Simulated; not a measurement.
# Electron–phonon scattering in BeCo in the Bh ordering, part 4 of 6

How good a conductor is BeCo in the Bh ordering when only phonons scatter, and how much computing does the answer need?

DFT PBE, scalar-relativistic, plane waves, PAW.

So far, log mean phonon energy ħω_log, spin up (meV): step 5 (electron–phonon run: q 2×2×1, k 8×8×5, scattering 12×12×8) 26.2; step 6 (k-mesh 12×12×6, scattering mesh 18×18×12, q mesh 3×3×2) 30.5. The relaxed cell has a = 2.441, c = 3.525 Å (conventional setting).

The structure was built from a prototype and need not be the compound's stable phase.

## Step 7: Electron–phonon run, another input

The zone centre alone is the cheapest phonon mesh there is.

input.yaml

```yaml
crystal:
  lattice:
    - [2.440619312, 2.9506e-06, 0.0]
    - [-1.2203122113, 2.1136368499, 0.0]
    - [0.0, 0.0, 3.5252629504]
  atoms:
    - { symbol: Be, position: [0.3333333333, 0.6666666667, 0.25], spin: -0.01 }
    - { symbol: Co, position: [0.6666666667, 0.3333333333, 0.75], spin: 0.13 }
kpoints:
  mp_grid: { grid: [6, 6, 6] }
hamiltonian:
  xc: pbe
scf:
  occupations: { method: gaussian, width: 0.15 }
  max_iter: 100
output:
  eigenvalues: true
  populations: true
magnetization:
  spin_polarized: true
phonons:
  method: dfpt
  qmesh: [1, 1, 1]
  temperatures: { t_max: 1000, t_step: 50 }
  qpath:
    path:
      - [[0.0, 0.0, 0.0], [0.5, 0.0, 0.0], [0.33333333, 0.33333333, 0.0], [0.0, 0.0, 0.0], [0.0, 0.0, 0.5], [0.5, 0.0, 0.5], [0.33333333, 0.33333333, 0.5], [0.0, 0.0, 0.5]]
      - [[0.5, 0.0, 0.5], [0.5, 0.0, 0.0]]
      - [[0.33333333, 0.33333333, 0.5], [0.33333333, 0.33333333, 0.0]]
    npoints: 10
  electrical_resistivity:
    mesh: [8, 8, 8]
    temperatures: [20.0, 50.0, 77.0, 100.0, 150.0, 200.0, 300.0, 400.0, 600.0, 800.0]
  electron_occupations: "off"
```

On the command line:

```bash
$ dft run input.yaml --threads 4 --pin off --max-ram 8192MiB --backend cpu --events-out ev --progress --plain --runs-dir out
```

Numbers of over 12 decimals in the logs are rounded to 6 here.

Output:

```text
[...]
Crystal: 2 atoms, lattice volume = 18.185 Å³
Basis set: ecut = 420 eV, 341 PW (Γ), exchange–correlation on 36×36×48 points (8 copies of the dense FFT grid, shifted against one another)
Bands: 14, of which v1, the nominal top of the filled ones, is band 10 counted from 1 (9 counted from 0)
Symmetry: 12 space group operations
[...]
k-points: 28 of 216 (time reversal used)
[...]
Starting moments: Σ|m| = 0.14 μB on 2 of 2 sites
[...]
SCF 1 converged in 12 iterations: F = -5219.213388 eV  dr2 = 6.06e-11
[...]
k-points: 68 of 216 (irreducible under 2 space group operations, time reversal used)
[...]
SCF iter   2: F=-5219.213388 eV  HF=-5219.213388 eV  |F-HF|=9.09e-12  |Δ(HF+E_count)|=  5.18e-11  Δρ=1.88e-7 (↑1.88e-7 ↓1.58e-7)  dr2=7.86e-12  dr2_m=1.06e-13  M=0.515 μB ∫|m|=0.644 μB  ethr=1.00e-12  ⟨swp⟩=5.2  Hψ=11052  notcnv=0
SCF 2 converged in 2 iterations: F = -5219.213388 eV  dr2 = 7.86e-12
[...]
DFPT response loops at Γ: preconditioner auto → Kerker (q_TF=auto, 2.748 Å⁻¹) (partly filled bands, converged f_vac=0.000); β = 1.00, the filter's whole step (`scf.mixing.beta` (0.30) is not read by the response loops under this deck's `scf.mixing.preconditioner`; to damp them name `kerker` or `kerker_dos`, under which they read `scf.mixing.beta`, and type it under 1.00, their step now; both keys bind the ground state too); Broyden in place of MSR1
[...]
SCF iter   2: F=-5219.213388 eV  HF=-5219.213388 eV  |F-HF|=1.18e-11  |Δ(HF+E_count)|=  7.46e-11  Δρ=2.00e-7 (↑2.00e-7 ↓1.61e-7)  dr2=9.40e-12  dr2_m=1.44e-13  M=0.515 μB ∫|m|=0.644 μB  ethr=1.00e-12  ⟨swp⟩=1.9  Hψ=2637  notcnv=0
SCF 3 converged in 2 iterations: F = -5219.213388 eV  dr2 = 9.40e-12
[...]
SCF converged after 2 iterations
Magnetization: 0.5147 μB (9.7574 up, 9.2426 down)
Absolute magnetization: 0.6437 μB (∫|ρ↑−ρ↓|, with the PAW one-centre terms)
[...]
Per-site moments (μB) at R_I (Å): [(-0.029248, 0.930863), (0.575164, 0.930863)]
Free energy (F): -5219.213388 eV
[...]
Internal energy: -5219.199653 eV  (E = F + TS)
E sigma→0 (E₀):  -5219.206520 eV
Entropy (-TS):   -0.013735 eV (-6.867 meV/atom)
Fermi energy:    14.262613 eV
[...]
--- Band table (eV; the first three rows and the last of 136) ---
  k-point 0 ↑: bands = [... 6 lower, 12.2852, 12.2852, 13.6463, 13.8355, 13.8355, 21.4760, 29.4407, 29.4407]
  k-point 1 ↑: bands = [... 6 lower, 12.2939, 12.2939, 13.0076, 13.8127, 13.8127, 22.9937, 29.4806, 29.4806]
  k-point 2 ↑: bands = [... 6 lower, 12.3115, 12.3115, 12.3592, 13.7675, 13.7675, 26.3874, 29.5502, 29.5502]
  k-point 67 ↓: bands = [... 6 lower, 11.7765, 12.6123, 13.3930, 15.5057, 17.5720, 20.2168, 22.3274, 24.9554]
--- Phonons (Γ-DFPT): 4 representative perturbations + reference, on 68 of 216 k-points (Σ response iterations 14) ---
  k mesh reduced under 2 symmetry operations, with k and −k counted as one. Each operation leaves every solved perturbation unchanged. A smaller set is not used because it would not reduce the number of displacements times k-points to solve
  ASR residual: 2.120e-4 → 0.000e0 eV/Å²; symmetrization residual: 2.810e-5 eV/Å²
  ASR residual per site (eV/Å²): 2.12e-4 1.03e-4
  Γ frequencies (cm⁻¹): 0.00 0.00 0.00 331.69 331.69 568.79
--- Phonons (arbitrary-q DFPT): 1 irreducible q on the 1×1×1 mesh ---
[...]
interpolated dispersion: 93 rows × 6 modes
[...]
--- Electrical resistivity: potentials and phonons of a 1×1×1 supercell ---
[...]
at the Fermi level of each mesh (of a tensor a third of its trace):
[...]
8×8×8     up              0.6013              4.8091    0.7529    0.7675          14.308
          8×8×8   down              1.2441              3.4390    1.0664    1.3194          13.525
          4×4×4     up              0.5018              3.9061    0.4816    0.5552          16.476
          4×4×4   down              1.1504              3.0237    1.0242    1.4492          15.136
  resistivity on the deck's mesh, µΩ·cm:
[...]
20.00     2.8213e-2              no     3.5916e-2     3.5916e-2     1.2806e-2       6.5032e-2         3.8574e-2
     50.00      1.6325e0              no      2.0976e0      2.0976e0     7.0229e-1        2.3999e0          1.6891e0
     77.00      4.6815e0              no      6.0425e0      6.0425e0      1.9596e0        5.8008e0          4.5586e0
    100.00      7.4332e0              no      9.5782e0      9.5782e0      3.1431e0        8.7766e0          7.1353e0
    150.00      1.3273e1              no      1.7013e1      1.7013e1      5.7908e0        1.5130e1          1.2643e1
    200.00      1.8930e1              no      2.4170e1      2.4170e1      8.4500e0        2.1328e1          1.7996e1
    300.00      2.9939e1              no      3.8057e1      3.8057e1      1.3704e1        3.3474e1          2.8420e1
    400.00      4.0761e1              no      5.1707e1      5.1707e1      1.8870e1        4.5565e1          3.8670e1
    600.00      6.2211e1              no      7.8813e1      7.8813e1      2.9006e1        6.9855e1          5.8990e1
    800.00      8.3190e1              no      1.0538e2      1.0538e2      3.8810e1        9.3919e1          7.8914e1
[...]
vibrations of 1 cell: unjudged by the run; compare a larger repeat
[...]
--- Löwdin populations: 2 sites ---
  site symbol       q [e]    m [muB]
     0     Be      1.0541    -0.0122
     1     Co     17.1918     0.5752
  spilling = 0.039686 (of n_electrons = 19.000000)
```

The job ended after 23 s (4 threads of Arm Neoverse V2, shared host; peak memory 0.48 GiB; 77 s of CPU time).

The run finished. A setting was moved off its sound value on purpose, so it serves as a test and not as the result.

The fault put into the input: one q point (q = [1, 1, 1], k = [6, 6, 6] and f = [8, 8, 8]).

The input has one q point; the first mend is to solve a q mesh of several points.

## Step 8: Coupling and resistivity: 0.1 holes added a cell on a uniform background

Added charge moves the Fermi level through the bands.

input.yaml, the sections that differ from step 7:

```yaml
total_charge: 0.1
kpoints:
  mp_grid: { grid: [8, 8, 5] }
scf:
  occupations: { method: gaussian, width: 0.15 }
phonons:
  method: dfpt
  qmesh: [2, 2, 1]
  temperatures: { t_max: 1000, t_step: 50 }
  qpath:
    path:
      - [[0.0, 0.0, 0.0], [0.5, 0.0, 0.0], [0.33333333, 0.33333333, 0.0], [0.0, 0.0, 0.0], [0.0, 0.0, 0.5], [0.5, 0.0, 0.5], [0.33333333, 0.33333333, 0.5], [0.0, 0.0, 0.5]]
      - [[0.5, 0.0, 0.5], [0.5, 0.0, 0.0]]
      - [[0.33333333, 0.33333333, 0.5], [0.33333333, 0.33333333, 0.0]]
    npoints: 10
  electrical_resistivity:
    mesh: [12, 12, 8]
    temperatures: [20.0, 50.0, 77.0, 100.0, 150.0, 200.0, 300.0, 400.0, 600.0, 800.0]
  electron_occupations: "off"
# crystal, hamiltonian, output, magnetization: as in step 7
```

Output:

```text
[...]
Crystal: 2 atoms, lattice volume = 18.185 Å³
Basis set: ecut = 420 eV, 341 PW (Γ), exchange–correlation on 36×36×48 points (8 copies of the dense FFT grid, shifted against one another)
Bands: 14, of which v1, the nominal top of the filled ones, is band 9 counted from 1 (8 counted from 0)
Symmetry: 12 space group operations
[...]
k-points: 30 of 320 (time reversal used)
[...]
Starting moments: Σ|m| = 0.14 μB on 2 of 2 sites
[...]
SCF 1 converged in 20 iterations: F = -5220.609699 eV  dr2 = 1.83e-11
[...]
Starting moments: Σ|m| = 3.01 μB on 2 of 2 sites
SCF 2 converged in 30 iterations: F = -5220.609699 eV  dr2 = 5.75e-12
[...]
SCF iter   4: F=-5220.609699 eV  HF=-5220.609699 eV  |F-HF|=9.09e-12  |Δ(HF+E_count)|=    0.00e0  Δρ=1.13e-7 (↑1.13e-7 ↓1.13e-7)  dr2=9.11e-12  dr2_m=0.00e0  M=0.000 μB ∫|m|=0.000 μB  ethr=1.00e-12  ⟨swp⟩=3.1  Hψ=1510  notcnv=0
SCF 3 converged in 4 iterations: F = -5220.609699 eV  dr2 = 9.11e-12
[...]
SCF iter   4: F=-5220.609699 eV  HF=-5220.609699 eV  |F-HF|=1.00e-11  |Δ(HF+E_count)|=    0.00e0  Δρ=1.14e-7 (↑1.14e-7 ↓1.14e-7)  dr2=9.20e-12  dr2_m=0.00e0  M=0.000 μB ∫|m|=0.000 μB  ethr=1.00e-12  ⟨swp⟩=1.0  Hψ=960  notcnv=0
SCF 4 converged in 4 iterations: F = -5220.609699 eV  dr2 = 9.20e-12
[...]
SCF converged after 4 iterations
Magnetization: 0.0000 μB (9.4500 up, 9.4500 down)
Absolute magnetization: 0.0000 μB (∫|ρ↑−ρ↓|)
[...]
Per-site moments (μB) at R_I (Å): [(0.0, 0.930863), (0.0, 0.930863)]
Free energy (F): -5220.609699 eV
[...]
Internal energy: -5220.590201 eV  (E = F + TS)
E sigma→0 (E₀):  -5220.599950 eV
Entropy (-TS):   -0.019498 eV (-9.749 meV/atom)
Fermi energy:    14.202217 eV
[...]
--- Band table (eV; the first three rows and the last of 60) ---
  k-point 0 ↑: bands = [... 5 lower, 10.7784, 12.5786, 12.5786, 13.6742, 14.1334, 14.1334, 21.5926, 29.4441, ... 1 higher]
  k-point 1 ↑: bands = [... 5 lower, 10.1317, 12.5913, 12.5913, 12.9447, 14.1007, 14.1007, 23.6621, 29.4964, ... 1 higher]
  k-point 2 ↑: bands = [... 5 lower, 8.2911, 12.4485, 12.6120, 12.6120, 14.0482, 14.0482, 28.0483, 29.5669, ... 1 higher]
  k-point 29 ↓: bands = [... 5 lower, 11.1898, 11.9479, 12.3581, 13.1770, 15.2006, 17.7518, 19.0212, 21.7121, ... 1 higher]
[...]
ASR residual: 1.977e-4 → 0.000e0 eV/Å²; symmetrization residual: 1.242e-7 eV/Å²
  ASR residual per site (eV/Å²): 1.98e-4 1.30e-4
  Γ frequencies (cm⁻¹): 0.00 0.00 0.00 317.04 317.04 546.58
--- Phonons (arbitrary-q DFPT): 2 irreducible q on the 2×2×1 mesh ---
[...]
interpolated dispersion: 93 rows × 6 modes
[...]
--- Electrical resistivity: potentials and phonons of a 2×2×1 supercell ---
[...]
at the Fermi level of each mesh (of a tensor a third of its trace):
[...]
12×12×8     up              1.0819              3.9227    0.3424    0.4998          23.526
        12×12×8   down              1.0819              3.9227    0.3424    0.4998          23.526
          6×6×4     up              1.5416              4.3696    0.4906    0.7482          25.478
          6×6×4   down              1.5416              4.3696    0.4906    0.7482          25.478
  resistivity on the deck's mesh, µΩ·cm:
[...]
20.00     1.5030e-3              no     8.1435e-4     8.1435e-4     2.8803e-3       3.9830e-3         3.7395e-3
     50.00     2.0891e-1              no     1.7591e-1     1.7591e-1     2.7491e-1       3.8573e-1         2.5567e-1
     77.00      1.1096e0              no      1.0541e0      1.0541e0      1.2206e0        1.6548e0          1.2196e0
    100.00      2.4108e0              no      2.4170e0      2.4170e0      2.3985e0        3.1670e0          2.4999e0
    150.00      5.8848e0              no      6.1806e0      6.1806e0      5.2932e0        6.8189e0          5.7373e0
    200.00      9.3265e0              no      9.9414e0      9.9414e0      8.0968e0        1.0438e1          8.9234e0
    300.00      1.5468e1              no      1.6781e1      1.6781e1      1.2842e1        1.7167e1          1.4652e1
    400.00      2.0892e1              no      2.3020e1      2.3020e1      1.6636e1        2.3334e1          1.9749e1
    600.00      3.0667e1              no      3.4564e1      3.4564e1      2.2872e1        3.4635e1          2.9028e1
    800.00      3.9671e1              no      4.5330e1      4.5330e1      2.8353e1        4.5065e1          3.7701e1
[...]
vibrations of 4 cells: unjudged by the run; compare a larger repeat
[...]
--- Löwdin populations: 2 sites ---
  site symbol       q [e]    m [muB]
     0     Be      1.0302     0.0000
     1     Co     17.1660     0.0000
  spilling = 0.037239 (of n_electrons = 18.900000)
```

The job ended after 56 s (4 threads; peak memory 0.8 GiB; 3.4 min of CPU time).

Numbers from this step:

* zero point energy: 0.1146 eV/cell
* highest frequency, solved or plainly interpolated: 565.4 cm⁻¹
* Debye temperature (second moment): 631 K
* resistivity at 300 K: 15.47 μΩ cm, mean of the axes
* resistivity times mean free path: 6.559, 6.559, 7.108 × 10⁻¹⁶ Ω m² (xx, yy, zz)
* coupling λ by branch: 0.0954, 0.0703, 0.134, 0.0117, 0.0209, 0.0105 (branches by rank of frequency)
* coupling constant λ, spin up: 0.3424
* coupling constant λ, spin down: 0.3424
* log mean phonon energy ħω_log, spin up: 23.53 meV
* log mean phonon energy ħω_log, spin down: 23.53 meV
* density of states at the Fermi level, spin up: 1.082 states/eV a spin and cell
* density of states at the Fermi level, spin down: 1.082 states/eV a spin and cell
* transport coupling constant λ_tr, spin up: 0.4915, 0.4915, 0.5166 (xx, yy, zz)
* transport coupling constant λ_tr, spin down: 0.4915, 0.4915, 0.5166 (xx, yy, zz)
* Drude plasma energy, spin up: 3.766, 3.766, 4.218 eV (xx, yy, zz)
* Drude plasma energy, spin down: 3.766, 3.766, 4.218 eV (xx, yy, zz)

One curve a spin channel. Eliashberg function α²F against phonon energy:

| phonon energy (meV) | α²F up = α²F down | α²F tr up = α²F tr down |
| --- | --- | --- |
| 2.5 | 1.1e-4 | 0 |
| 5.0 | 0.00252 | 3.3e-4 |
| 7.5 | 0.00919 | 0.00182 |
| 10.0 | 0.0209 | 0.00599 |
| 12.5 | 0.0325 | 0.0167 |
| 15.0 | 0.0591 | 0.0419 |
| 17.5 | 0.0981 | 0.0976 |
| 20.0 | 0.135 | 0.176 |
| 22.5 | 0.166 | 0.244 |
| 25.0 | 0.244 | 0.414 |
| 27.5 | 0.258 | 0.505 |
| 30.0 | 0.407 | 0.875 |
| 32.5 | 0 | 0 |
| 35.0 | 0 | 0 |
| 37.5 | 0.00630 | 0.00461 |
| 40.0 | 0.0478 | 0.0330 |
| 42.5 | 0.0425 | 0.0489 |
| 45.0 | 0.0506 | 0.0689 |
| 47.5 | 0.0533 | 0.0578 |
| 50.0 | 0.0348 | 0.0547 |
| 52.5 | 0.0805 | 0.136 |
| 55.0 | 0 | 0 |
| 57.5 | 0 | 0 |
| 60.0 | 0 | 0 |
| 62.5 | 0 | 0 |
| 65.0 | 0.0383 | 0.0129 |
| 67.5 | 0.0448 | 0.0598 |

By its own test the run is not converged in the mesh. λ = 0.342 and 15.5 μΩ cm at 300 K, against 0.343 and 12.8 in the run with q 2×2×1, k 8×8×5, scattering 12×12×8 (-0.1 % and +21.0 %). The run's own test puts 102 % between its two finest meshes on the component of the resistivity at 300 K that moves most, more than that change; on the next coarser mesh the mean ρ changes by +24.8 % between the two runs, against +21.0 % on the finest. By the run's own test λ of one spin channel moves by 43 % between its two finest scattering meshes.

(Part 4 of 6 ends here.)

[Logs are printed without paths, hosts, clocks, repeated set-up lines and the standing remarks that a program may print on its own settings, such as how far it seeks lower states.]

[Hosts, paths, dates, database ids (printed as entryN), source tags and the programs' standing remarks are cut or masked in the printed files.]
